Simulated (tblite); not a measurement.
SnSe: GFN2-xTB, run from Python

These are simulated results from tblite 0.8.0, not measurements. The cell was built from a prototype and was relaxed with r2SCAN in plane waves (unnamed code). Not every such cell is a known phase. All runs are without spin polarisation.

It is hexagonal, P6_3/mmc (No. 194); conventional cell a = 5.064 Å, c = 6.073 Å, 33.73 Å³ an atom. Around Sn lie 5 Se at 2.92–3.04 Å; around Se lie 5 Sn at 2.92–3.04 Å.

tblite solves periodic systems at the zone centre alone, so the script builds a cluster of 2×2×2 conventional cells (32 atoms), which folds in a coarse mesh of k points.

Input script:

```python
import json
from ase import Atoms
from ase.build import make_supercell
from ase.units import Bohr, GPa, Hartree
from tblite.interface import Calculator

atoms = Atoms(['Sn', 'Sn', 'Se', 'Se'],
              cell=[[5.064455, 0.0, 0.0], [-2.532228, 4.385947, 0.0], [0.0, 0.0, 6.073387]],
              scaled_positions=[[0.333333, 0.666667, 0.25], [0.666667, 0.333333, 0.75], [0.666667, 0.333333, 0.25], [0.333333, 0.666667, 0.75]],
              pbc=True)
cluster = make_supercell(atoms, [[2, 0, 0], [0, 2, 0], [0, 0, 2]])
calc = Calculator('GFN2-xTB', cluster.numbers, cluster.positions / Bohr, lattice=cluster.cell[:] / Bohr, periodic=cluster.pbc)
calc.set('temperature', 0.02 / Hartree)
calc.set('max-iter', 150)
res = calc.singlepoint()
levels = res.get('orbital-energies') * Hartree
nv = round(res.get('orbital-occupations').sum() / 2)
cells = len(cluster) // len(atoms)
out = {'energy_per_cell': res.get('energy') * Hartree / cells, 'homo': levels[nv - 1], 'lumo': levels[nv],
       'stress': (-res.get('virial') * Hartree / cluster.get_volume() / GPa).tolist(), 'charges': res.get('charges')[:len(atoms)].tolist(), 'electrons': 2 * nv / cells}
json.dump(out, open('results.json', 'w'))
for key, value in out.items():
    print(key, value)
```

Command: `python run.py`. It took 5.3 s on 1 thread of Arm Neoverse V1, on a shared host, peak memory 0.1 GiB.

Output:

```
------------------------------------------------------------
  cycle        total energy    energy error   density error
------------------------------------------------------------
      1     -80.06869841428  -8.0130458E+01   9.3867313E-01
      2     -16.46422347813   6.3604475E+01   1.1368937E+00
      3     -78.48991001897  -6.2025687E+01   8.8417802E-01
      4     -75.74768709739   2.7422229E+00   4.8939398E-01
      5     -86.65813738588  -1.0910450E+01   5.8635126E-01
      6     -83.24214884490   3.4159885E+00   7.5981105E-01
      7     -77.04670811004   6.1954407E+00   2.6825930E+00
      8     -83.62809897427  -6.5813909E+00   7.8488511E-01
      9     -84.08735240794  -4.5925343E-01   8.3724910E-01
     10     -85.28005488914  -1.1927025E+00   6.6138276E-01
     11     -85.14715347475   1.3290141E-01   6.6710224E-01
     12     -85.87557708296  -7.2842361E-01   6.3155674E-01
     13     -86.32764807557  -4.5207099E-01   6.1235435E-01
     14     -86.40081747930  -7.3169404E-02   6.1144125E-01
     15     -86.42109057435  -2.0273095E-02   6.1305300E-01
     16     -86.50274277884  -8.1652204E-02   6.0807396E-01
     17     -86.49599145155   6.7513273E-03   5.9446220E-01
     18     -86.49466914863   1.3223029E-03   5.9356337E-01
     19     -86.50879456828  -1.4125420E-02   5.9338936E-01
     20     -86.45992746371   4.8867105E-02   6.8342329E-01
     21     -86.49269652000  -3.2769056E-02   7.0695497E-01
     22     -86.50359987030  -1.0903350E-02   7.2520301E-01
     23     -86.51312415215  -9.5242818E-03   7.2880998E-01
     24     -86.64064210841  -1.2751796E-01   6.8779150E-01
     25     -86.64401182963  -3.3697212E-03   6.8689386E-01
     26     -86.57716414653   6.6847683E-02   6.5955261E-01
     27     -86.47622245381   1.0094169E-01   5.6785055E-01
     28     -86.39313594934   8.3086504E-02   5.2115227E-01
     29     -86.26940159315   1.2373436E-01   5.4180217E-01
     30     -86.39286114023  -1.2345955E-01   5.2150328E-01
     31     -86.39857839371  -5.7172535E-03   5.1513423E-01
     32     -86.38965519478   8.9231989E-03   5.0896603E-01
     33     -86.36379746463   2.5857730E-02   5.0094505E-01
     34     -86.36968930788  -5.8918432E-03   5.1002680E-01
     35     -86.38826979174  -1.8580484E-02   5.2609589E-01
     36     -86.39166360533  -3.3938136E-03   5.2958282E-01
     37     -86.39235940061  -6.9579528E-04   5.2998783E-01
     38     -86.38343614854   8.9232521E-03   5.2494417E-01
     39     -86.37511088355   8.3252650E-03   5.1846681E-01
     40     -86.35088192750   2.4228956E-02   4.8900860E-01
     41     -86.32481718298   2.6064745E-02   4.7737427E-01
     42     -86.25557291903   6.9244264E-02   4.8869241E-01
     43     -86.25518135863   3.9156041E-04   4.8898221E-01
     44     -86.25523383681  -5.2478183E-05   4.8888116E-01
     45     -86.26093414355  -5.7003067E-03   4.7889970E-01
     46     -86.27760688709  -1.6672744E-02   4.6751390E-01
     47     -86.29312941418  -1.5522527E-02   4.7757953E-01
     48     -86.30746120557  -1.4331791E-02   4.7675614E-01
     49     -86.28618161506   2.1279591E-02   4.7670965E-01
     50     -86.28850234867  -2.3207336E-03   4.7399663E-01
[... 5 lines left out ...]
     56     -86.34870298795   2.5512009E-02   4.7385828E-01
     57     -86.33991799043   8.7849975E-03   4.7712101E-01
     58     -86.35253149364  -1.2613503E-02   4.7612072E-01
     59     -86.34378468624   8.7468074E-03   4.8172925E-01
     60     -86.39580391310  -5.2019227E-02   4.7070357E-01
     61     -86.44832314966  -5.2519237E-02   4.9777506E-01
     62     -86.44874069870  -4.1754905E-04   4.9500205E-01
     63     -86.45751785148  -8.7771528E-03   5.1122033E-01
     64     -86.45522022479   2.2976267E-03   5.0729517E-01
     65     -86.44122216543   1.3998059E-02   4.8756635E-01
     66     -86.42200519549   1.9216970E-02   4.7497886E-01
     67     -86.41822747456   3.7777209E-03   4.7269592E-01
     68     -86.40739979411   1.0827680E-02   4.7188523E-01
     69     -86.39488460200   1.2515192E-02   4.7397245E-01
     70     -86.44598649424  -5.1101892E-02   4.9330101E-01
     71     -86.44203689262   3.9496016E-03   4.8893954E-01
     72     -86.42861950450   1.3417388E-02   4.7884798E-01
     73     -86.38649468399   4.2124821E-02   4.7886026E-01
     74     -86.37533397792   1.1160706E-02   4.8346724E-01
     75     -86.38052294014  -5.1889622E-03   4.8014721E-01
     76     -86.36571589166   1.4807048E-02   4.8784409E-01
     77     -86.39239289309  -2.6677001E-02   4.7474105E-01
     78     -86.40632322691  -1.3930334E-02   4.7153248E-01
     79     -86.40201357571   4.3096512E-03   4.7154850E-01
     80     -86.42456913115  -2.2555555E-02   4.7497006E-01
     81     -86.42426782868   3.0130247E-04   4.7467214E-01
     82     -86.43479130649  -1.0523478E-02   4.8195883E-01
     83     -86.43004591163   4.7453949E-03   4.8009630E-01
     84     -86.44032827138  -1.0282360E-02   4.9091202E-01
     85     -86.43907234144   1.2559299E-03   4.8767157E-01
     86     -86.43154147022   7.5308712E-03   4.8011472E-01
     87     -86.42483461777   6.7068524E-03   4.7456574E-01
     88     -86.42496284379  -1.2822602E-04   4.7437282E-01
     89     -86.40732068613   1.7642158E-02   4.6806254E-01
     90     -86.40487606657   2.4446196E-03   4.6752649E-01
     91     -86.42451821510  -1.9642149E-02   4.6995978E-01
     92     -86.42955976221  -5.0415471E-03   4.7321756E-01
     93     -86.41870607086   1.0853691E-02   4.6809502E-01
     94     -86.40269797408   1.6008097E-02   4.6761823E-01
     95     -86.40192597003   7.7200405E-04   4.6776156E-01
     96     -86.40029225112   1.6337189E-03   4.6796181E-01
     97     -86.39383423510   6.4580160E-03   4.6971550E-01
     98     -86.41166095196  -1.7826717E-02   4.6604606E-01
     99     -86.46333521366  -5.1674262E-02   5.3327723E-01
    100     -86.46584814616  -2.5129325E-03   6.5142688E-01
    101     -86.42289346135   4.2954685E-02   7.5166261E-01
    102     -86.33678651415   8.6106947E-02   7.8950476E-01
    103     -86.32223018166   1.4556332E-02   7.8725446E-01
    104     -86.32341310594  -1.1829243E-03   7.8851020E-01
    105     -86.32853786769  -5.1247617E-03   7.8634705E-01
    106     -86.29890719538   2.9630672E-02   7.5417769E-01
    107     -86.37305048000  -7.4143285E-02   7.6003300E-01
    108     -86.30762509571   6.5425384E-02   7.0246599E-01
    109     -86.55498943417  -2.4736434E-01   7.2410028E-01
    110     -86.45322939216   1.0176004E-01   6.5732383E-01
    111     -86.57092799710  -1.1769860E-01   7.0431906E-01
    112     -86.59552649741  -2.4598500E-02   6.9928440E-01
    113     -86.61328037059  -1.7753873E-02   6.9860972E-01
    114     -86.61258214012   6.9823048E-04   6.9804400E-01
    115     -86.61196955616   6.1258396E-04   6.9924954E-01
    116     -86.60355151309   8.4180431E-03   6.7170155E-01
    117     -86.68517194541  -8.1620432E-02   6.7379398E-01
    118     -86.70553192745  -2.0359982E-02   6.5820881E-01
    119     -86.70577880506  -2.4687761E-04   6.5033640E-01
    120     -86.70567241072   1.0639434E-04   6.4766462E-01
    121     -86.70026329431   5.4091164E-03   6.4532441E-01
    122     -86.69717466366   3.0886306E-03   6.4664486E-01
    123     -86.68611981081   1.1054853E-02   6.3464845E-01
    124     -86.69362933080  -7.5095200E-03   6.3403185E-01
    125     -86.67741294686   1.6216384E-02   6.2865952E-01
    126     -86.66722194840   1.0190998E-02   6.1745503E-01
    127     -86.67497534848  -7.7534001E-03   6.1139621E-01
    128     -86.73333126990  -5.8355921E-02   6.3586132E-01
    129     -86.72911546773   4.2158022E-03   6.4243857E-01
    130     -86.72461015731   4.5053104E-03   6.4169334E-01
    131     -86.72532442479  -7.1426748E-04   6.4125674E-01
    132     -86.73012710234  -4.8026776E-03   6.2850833E-01
    133     -86.74188539396  -1.1758292E-02   6.1917497E-01
    134     -86.73519274126   6.6926527E-03   6.0715280E-01
    135     -86.72726760276   7.9251385E-03   6.0243906E-01
    136     -86.72712935124   1.3825151E-04   6.0225372E-01
    137     -86.73103816916  -3.9088179E-03   6.0120859E-01
    138     -86.75026950947  -1.9231340E-02   5.9459068E-01
    139     -86.76417257160  -1.3903062E-02   5.8346238E-01
    140     -86.78438644060  -2.0213869E-02   5.5514573E-01
    141     -86.78233817808   2.0482625E-03   5.2996226E-01
    142     -86.76609547756   1.6242701E-02   5.3289717E-01
    143     -86.77066459047  -4.5691129E-03   5.0913859E-01
    144     -86.76420124045   6.4633500E-03   4.8249629E-01
    145     -86.76909297672  -4.8917363E-03   4.8489012E-01
    146     -86.79595745406  -2.6864477E-02   5.2393292E-01
    147     -86.79271022735   3.2472267E-03   5.1761553E-01
    148     -86.79737373224  -4.6635049E-03   5.0934649E-01
    149     -86.79785015608  -4.7642384E-04   5.0993846E-01
    150     -86.80991341950  -1.2063263E-02   4.7473251E-01
------------------------------------------------------------

 total:                                   4.572 sec
tblite.exceptions.TBLiteRuntimeError: SCF not converged in 150 cycles
```

The self-consistent cycle didn't converge within its limit, so this run gives no property of the crystal.

xTB was fitted mostly to molecules, and a small cluster samples few k points, so gaps, pressures and kinks along a curve can be far from a solid's.

No spin-orbit coupling is included; it can move band edges with weight on the heavy atoms by tenths of an eV.
